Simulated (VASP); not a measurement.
# VN in VASP: relaxation of the atoms with PBE

Aim: the relaxation of the atoms of VN with PBE.

Everything below comes from runs of VASP 6.6.1. Logs are shortened: lines on timing, memory, paths and dates and some standing lists are left out, and cuts for length are marked.

### 1 Starting point

The cell holds a slab with vacuum, 8 atoms: a = 2.912 Å, b = 2.912 Å, c = 26.383 Å, α = 90.00°, β = 90.00°, γ = 90.00°.

The cell was built by a generator and needn't be a form met in nature.

### 2 Relaxation of the atoms, PBE

Input file INCAR:

```
ALGO = Normal
DIPOL = 0.5 0.5 0.500
EDIFF = 1E-7
EDIFFG = -0.02
ENCUT = 520
GGA = PE
IBRION = 2
IDIPOL = 3
ISIF = 2
ISMEAR = 1
KPAR = 2
LASPH = T
LCHARG = F
LDIPOL = T
LREAL = F
LWAVE = F
NELM = 120
NSW = 90
PREC = Accurate
SIGMA = 0.1
```

Input file KPOINTS:

```
k-points
0
Gamma
  11 11 1
```

Input file POSCAR:

```
VN
1.0
    2.9124880100      0.0000000000      0.0000000000
    0.0000000000      2.9124880100      0.0000000000
    0.0000000000      0.0000000000     26.3833183600
V N
4 4
Selective dynamics
Direct
    0.0000000000      0.0000000000      0.3829123800  F F F
    0.5000000000      0.5000000000      0.4609707900  T T T
    0.0000000000      0.0000000000      0.5390292100  T T T
    0.5000000000      0.5000000000      0.6170876200  T T T
    0.5000000000      0.5000000000      0.3829123800  F F F
    0.0000000000      0.0000000000      0.4609707900  T T T
    0.5000000000      0.5000000000      0.5390292100  T T T
    0.0000000000      0.0000000000      0.6170876200  T T T
```

Potentials or basis: VASP PAW PBE potentials, release 64 (V_sv, N).

Command:

```bash
cat potpaw_PBE.64/V_sv/POTCAR potpaw_PBE.64/N/POTCAR > POTCAR
mpirun -np 2 vasp_std > vasp.out
```

OUTCAR:

```text
EDIFF = 1E-7
   EDIFFG = -0.02
   ENCUT = 520
   GGA = PE
   IBRION = 2
   ISIF = 2
   ISMEAR = 1
   LASPH = T
   LREAL = F
   NELM = 120
   NSW = 90
   PREC = Accurate

 ion  position               nearest neighbor table
   1  0.000  0.000  0.383-   6 2.06   5 2.06   5 2.06   5 2.06   5 2.06   2 2.91   2 2.91   2 2.91
                             2 2.91
   2  0.500  0.500  0.461-   5 2.06   6 2.06   6 2.06   6 2.06   6 2.06   7 2.06   1 2.91   1 2.91
                             1 2.91   1 2.91   3 2.91   3 2.91   3 2.91   3 2.91
   3  0.000  0.000  0.539-   8 2.06   7 2.06   7 2.06   7 2.06   7 2.06   6 2.06   4 2.91   4 2.91
                             4 2.91   4 2.91   2 2.91   2 2.91   2 2.91   2 2.91
   4  0.500  0.500  0.617-   7 2.06   8 2.06   8 2.06   8 2.06   8 2.06   3 2.91   3 2.91   3 2.91
                             3 2.91
   5  0.500  0.500  0.383-   2 2.06   1 2.06   1 2.06   1 2.06   1 2.06
   6  0.000  0.000  0.461-   1 2.06   2 2.06   2 2.06   2 2.06   2 2.06   3 2.06
   7  0.500  0.500  0.539-   4 2.06   3 2.06   3 2.06   3 2.06   3 2.06   2 2.06
   8  0.000  0.000  0.617-   3 2.06   4 2.06   4 2.06   4 2.06   4 2.06

  LATTYP: Found a simple tetragonal cell.
 ALAT       =     2.9124880100
 C/A-ratio  =     9.0586873729

  Lattice vectors:

 A1 = (   2.9124880100,   0.0000000000,   0.0000000000)
 A2 = (   0.0000000000,   2.9124880100,   0.0000000000)
 A3 = (   0.0000000000,   0.0000000000,  26.3833183600)

Analysis of symmetry for initial positions (statically):
=====================================================================
 Subroutine PRICEL returns:
 Original cell was already a primitive cell.

 Routine SETGRP: Setting up the symmetry group for a
 simple tetragonal supercell.

 Subroutine GETGRP returns: Found 16 space group operations
 (whereof  8 operations were pure point group operations)
 out of a pool of 16 trial point group operations.

The static configuration has the point symmetry C_4v.
 The point group associated with its full space group is D_4h.

Analysis of symmetry for dynamics (positions and initial velocities):
=====================================================================
 Subroutine PRICEL returns:
 Original cell was already a primitive cell.

 Routine SETGRP: Setting up the symmetry group for a
 simple tetragonal supercell.

 Subroutine GETGRP returns: Found 16 space group operations
 (whereof  8 operations were pure point group operations)
 out of a pool of 16 trial point group operations.

The dynamic configuration has the point symmetry C_4v.
 The point group associated with its full space group is D_4h.

Analysis of constrained symmetry for selective dynamics:
=====================================================================
 Subroutine PRICEL returns:
 Original cell was already a primitive cell.

 Routine SETGRP: Setting up the symmetry group for a
 simple tetragonal supercell.

 Subroutine GETGRP returns: Found  8 space group operations
 (whereof  8 operations were pure point group operations)
 out of a pool of 16 trial point group operations.

The constrained configuration has the point symmetry C_4v.

 Subroutine INISYM returns: Found  8 space group operations
 (whereof  8 operations are pure point group operations),
 and found     1 'primitive' translations

----------------------------------------------------------------------------------------

                                     Primitive cell

  volume of cell :     223.7988

  direct lattice vectors                    reciprocal lattice vectors
     2.912488010  0.000000000  0.000000000     0.343349053  0.000000000  0.000000000
     0.000000000  2.912488010  0.000000000     0.000000000  0.343349053  0.000000000
     0.000000000  0.000000000 26.383318360     0.000000000  0.000000000  0.037902738

  length of vectors
     2.912488010  2.912488010 26.383318360     0.343349053  0.343349053  0.037902738

  position of ions in fractional coordinates (direct lattice)
     0.000000000  0.000000000  0.382912380
     0.500000000  0.500000000  0.460970790
     0.000000000  0.000000000  0.539029210
     0.500000000  0.500000000  0.617087620
     0.500000000  0.500000000  0.382912380
     0.000000000  0.000000000  0.460970790
     0.500000000  0.500000000  0.539029210
     0.000000000  0.000000000  0.617087620

  ion indices of the primitive-cell ions
   primitive index   ion index
                 1           1
                 2           2
                 3           3
                 4           4
                 5           5
                 6           6
                 7           7
                 8           8

----------------------------------------------------------------------------------------

 KPOINTS: k-points

Automatic generation of k-mesh.
 Grid dimensions read from file:
 generate k-points for:   11   11    1

 Generating k-lattice:

  Cartesian coordinates                     Fractional coordinates (reciprocal lattice)
     0.031213550  0.000000000  0.000000000     0.090909091  0.000000000  0.000000000
     0.000000000  0.031213550  0.000000000     0.000000000  0.090909091  0.000000000
     0.000000000  0.000000000  0.037902738     0.000000000  0.000000000  1.000000000

  Length of vectors
     0.031213550  0.031213550  0.037902738

  Shift w.r.t. Gamma in fractional coordinates (k-lattice)
     0.000000000  0.000000000  0.000000000

 Subroutine IBZKPT returns following result:
 ===========================================

 Found     21 irreducible k-points:

 Following reciprocal coordinates:
            Coordinates               Weight
  0.000000  0.000000  0.000000      1.000000
  0.090909  0.000000  0.000000      4.000000
  0.181818  0.000000  0.000000      4.000000
  0.272727  0.000000  0.000000      4.000000
  0.363636  0.000000  0.000000      4.000000
  0.454545  0.000000  0.000000      4.000000
[... 13 lines left out ...]
  0.454545  0.363636  0.000000      8.000000
  0.454545  0.454545  0.000000      4.000000
   k-points           NKPTS =     21   k-points in BZ     NKDIM =     21   number of bands    NBANDS=     43
   number of dos      NEDOS =    301   number of ions     NIONS =      8
   total plane-waves  NPLWV = 112896
   dimension x,y,z NGX =    24 NGY =   24 NGZ =  196
   dimension x,y,z NGXF=    48 NGYF=   48 NGZF=  392
   ions per type =               4   4
   NGX,Y,Z   is equivalent  to a cutoff of  13.70, 13.70, 12.35 a.u.
   NGXF,Y,Z  is equivalent  to a cutoff of  27.40, 27.40, 24.70 a.u.
 SYSTEM =  unknown system
   PREC   = accura    normal or accurate (medium, high low for compatibility)
   ISTART =      0    job   : 0-new  1-cont  2-samecut
   ICHARG =      2    charge: 1-file 2-atom 10-const
   ISPIN  =      1    spin polarized calculation?
   LNONCOLLINEAR =      F non collinear calculations
   LSORBIT =      F    spin-orbit coupling
   LASPH  =      T    aspherical Exc in radial PAW
   ENCUT  =  520.0 eV  38.22 Ry    6.18 a.u.   5.42  5.42 49.06*2*pi/ulx,y,z
   NELM   =    120;   NELMIN=  2; NELMDL= -5     # of ELM steps
   EDIFF  = 0.1E-06   stopping-criterion for ELM
   LREAL  =      F    real-space projection
   EDIFFG = -.2E-01   stopping-criterion for IOM
   NSW    =     90    number of steps for IOM
   IBRION =      2    ionic relax: 0-MD 1-quasi-New 2-CG
   NFREE  =      1    steps in history (QN), initial steepest desc. (CG)
   ISIF   =      2    stress and relaxation
   ISYM   =      2    0-nonsym 1-usesym 2-fastsym
   POTIM  = 0.5000    time-step for ionic-motion
   TEBEG  =    0.0;   TEEND  =   0.0 temperature during run
   PSTRESS=    0.0 pullay stress
   NELECT =      72.0000    total number of electrons
   NUPDOWN=      -1.0000    fix difference up-down
   EMIN   =  10.00;   EMAX   =-10.00  energy-range for DOS
   EFERMI =   0.00;   METHOD = LEGACY
   ISMEAR =     1;   SIGMA  =   0.10  broadening in eV -4-tet -1-fermi 0-gaus
   EFERMI_NEDOS =   21; number of points for ismear=-14 and -15
   IALGO  =     38    algorithm
   IMIX   =      4    mixing-type and parameters
     AMIX     =   0.40;   BMIX     =  1.00
     AMIX_MAG =   1.60;   BMIX_MAG =  1.00
  volume/ion in A,a.u.               =      27.97       188.78
  Fermi-wavevector in a.u.,A,eV,Ry     =   1.121760  2.119818 17.120815  1.258344
  Thomas-Fermi vector in A             =   2.258415
   LORBIT       =      0    0 simple, 1 ext, 2 COOP (PROOUT), +10 PAW based schemes
   GGA     = PE    functional components
   LHFCALC =     F    Hartree Fock is set to
   AEXX    =    0.0000 exact exchange contribution
   IVDW    =     0    specifies the selected vdW correction
   LEPSILON=     F    determine dielectric tensor
   LRPA    =     F    only Hartree local field effects (RPA)
 conjugate gradient relaxation of ions
 non-spin polarized calculation
 Methfessel and Paxton  Order N= 1 SIGMA  =   0.10
  energy-cutoff  :      520.00
  volume of cell :      223.80
 maximum number of plane-waves:      6083
 NGX is ok and might be reduce to    24
   NGX = 11   NGY = 11   NGZ = 99

--------------------------------------- Ionic step        1  -------------------------------------------

 number of electron      72.0000008 magnetization

 Free energy of the ion-electron system (eV)
  ---------------------------------------------------
  ext. energy  EPLUGINS =         0.00000000
  ---------------------------------------------------
  free energy    TOTEN  =       -75.85777922 eV

  energy without entropy =      -75.86177984  energy(sigma->0) =      -75.85911276

------------------------ aborting loop because EDIFF is reached ----------------------------------------

  FORCE on cell =-STRESS in cart. coord.  units (eV):
  Direction    XX          YY          ZZ          XY          YZ          ZX
  --------------------------------------------------------------------------------------
  -------------------------------------------------------------------------------------
  Total       -6.1146681     -6.1146681     -3.3808574      0.0000000      0.0000000      0.0000000
  in kB      -43.7749604    -43.7749604    -24.2035867      0.0000000      0.0000000      0.0000000
  external PRESSURE =     -37.2511692 kB  Pullay stress =       0.0000000 kB
[... 73 lines left out ...]
 number of electron      72.0000002 magnetization

------------------------ aborting loop because EDIFF is reached ----------------------------------------

 vacuum level on the upper side and lower side of the slab       (xc-potential included)        -0.037        -0.252

  FORCE on cell =-STRESS in cart. coord.  units (eV):
  Direction    XX          YY          ZZ          XY          YZ          ZX
  --------------------------------------------------------------------------------------
  -------------------------------------------------------------------------------------
  Total       -6.1587397     -6.1587397     -0.8565858      0.0000000      0.0000000      0.0000000
  in kB      -44.0904691    -44.0904691     -6.1323046      0.0000000      0.0000000      0.0000000
  external PRESSURE =     -31.4377476 kB  Pullay stress =       0.0000000 kB
[... 23 lines left out ...]
  FREE ENERGIE OF THE ION-ELECTRON SYSTEM (eV)
  ---------------------------------------------------
  free  energy   TOTEN  =       -76.1903010090 eV

  energy  without entropy=      -76.1900963405  energy(sigma->0) =      -76.19023279

 dipolmoment           0.000000      0.000000     -0.007099 electrons x Angstroem

[... ionic steps 4 to 12 ...]

--------------------------------------- Ionic step       13  -------------------------------------------

 number of electron      72.0000013 magnetization

------------------------ aborting loop because EDIFF is reached ----------------------------------------
[... 79 lines left out ...]
--------------------------------------- Ionic step       15  -------------------------------------------

 number of electron      72.0000014 magnetization

 dipolmoment           0.000000      0.000000      0.019423 electrons x Angstroem

 Free energy of the ion-electron system (eV)
  ---------------------------------------------------
  ext. energy  EPLUGINS =         0.00000000
  ---------------------------------------------------
  free energy    TOTEN  =       -76.23370116 eV

  energy without entropy =      -76.23164276  energy(sigma->0) =      -76.23301502

 E-fermi :   1.2200     XC(G=0):  -4.9777

 val. band max:        1.2094342642   @ k =   0.2727   0.1818   0.0000
 cond. band min:       1.2226772573   @ k =   0.1818   0.0000   0.0000
 fundamental gap:      0.0132429932
 Fermi energy:         1.2200099198

 k-point     1 :       0.0000    0.0000    0.0000
  band No.  band energies     occupation
      1     -64.0778      2.00000
      2     -64.0436      2.00000
      3     -64.0005      2.00000
      4     -63.9466      2.00000
      5     -38.0500      2.00000
      6     -37.9522      2.00000
[... 955 lines left out ...]
     42       2.5354     -0.00000
     43       2.5591     -0.00000

------------------------ aborting loop because EDIFF is reached ----------------------------------------

 vacuum level on the upper side and lower side of the slab       (xc-potential included)         0.075        -0.314

  FORCE on cell =-STRESS in cart. coord.  units (eV):
  Direction    XX          YY          ZZ          XY          YZ          ZX
  --------------------------------------------------------------------------------------
  -------------------------------------------------------------------------------------
  Total       -6.1846234     -6.1846234     -0.1098710      0.0000000      0.0000000      0.0000000
  in kB      -44.2757707    -44.2757707     -0.7865673      0.0000000      0.0000000      0.0000000
  external PRESSURE =     -29.7793695 kB  Pullay stress =       0.0000000 kB
[... 23 lines left out ...]
  FREE ENERGIE OF THE ION-ELECTRON SYSTEM (eV)
  ---------------------------------------------------
  free  energy   TOTEN  =       -76.2337011563 eV

  energy  without entropy=      -76.2316427565  energy(sigma->0) =      -76.23301502

 reached required accuracy - stopping structural energy minimisation

 vacuum level on the upper side and lower side of the slab         4.934         4.535
```

Wall time 22 min (2 MPI ranks of AMD EPYC 9R14 (Zen 4), shared host); peak memory 0.41 GiB.

What came out:

```yaml
Free_energy: -76.2337 eV
Energy_gained_by_relaxing: 47.0 meV/atom
Ionic_steps: 15
Band_gap_on_the_k_mesh: none (metal or under the smearing width)
```

Step by step:
| step | energy change (eV) | largest force (eV/Å) | pressure (GPa) |
| --- | --- | --- | --- |
| 1 | 0.0000 | 2.4946 | -3.73 |
| 2 | -0.3308 | 2.0962 | -3.22 |
| 3 | -0.3325 | 2.0652 | -3.14 |
| 4 | -0.3645 | 1.9962 | -3.30 |
| 5 | -0.3720 | 1.9237 | -3.39 |
| 6 | -0.3720 | 1.9198 | -3.39 |
| 7 | -0.3736 | 1.9146 | -3.31 |
| 8 | -0.3739 | 1.9082 | -3.25 |
| 9 | -0.3743 | 1.9077 | -3.24 |
| 10 | -0.3743 | 1.9077 | -3.24 |
| 11 | -0.3747 | 1.9011 | -3.20 |
| 12 | -0.3755 | 1.8803 | -3.10 |
| 13 | -0.3756 | 1.8356 | -2.88 |
| 14 | -0.3758 | 1.8562 | -2.98 |
| 15 | -0.3759 | 1.8292 | -2.98 |

Final structure:
```
CELL_PARAMETERS angstrom
2.91249 0.00000 0.00000
0.00000 2.91249 0.00000
0.00000 0.00000 26.38332
ATOMIC_POSITIONS crystal
V 0.00000 0.00000 0.38291
V 0.50000 0.50000 0.45787
V 0.00000 0.00000 0.53980
V 0.50000 0.50000 0.61052
N 0.50000 0.50000 0.38291
N 0.00000 0.00000 0.45784
N 0.50000 0.50000 0.53804
N 0.00000 0.00000 0.62012
```

Caveat: the run has no spin polarisation.
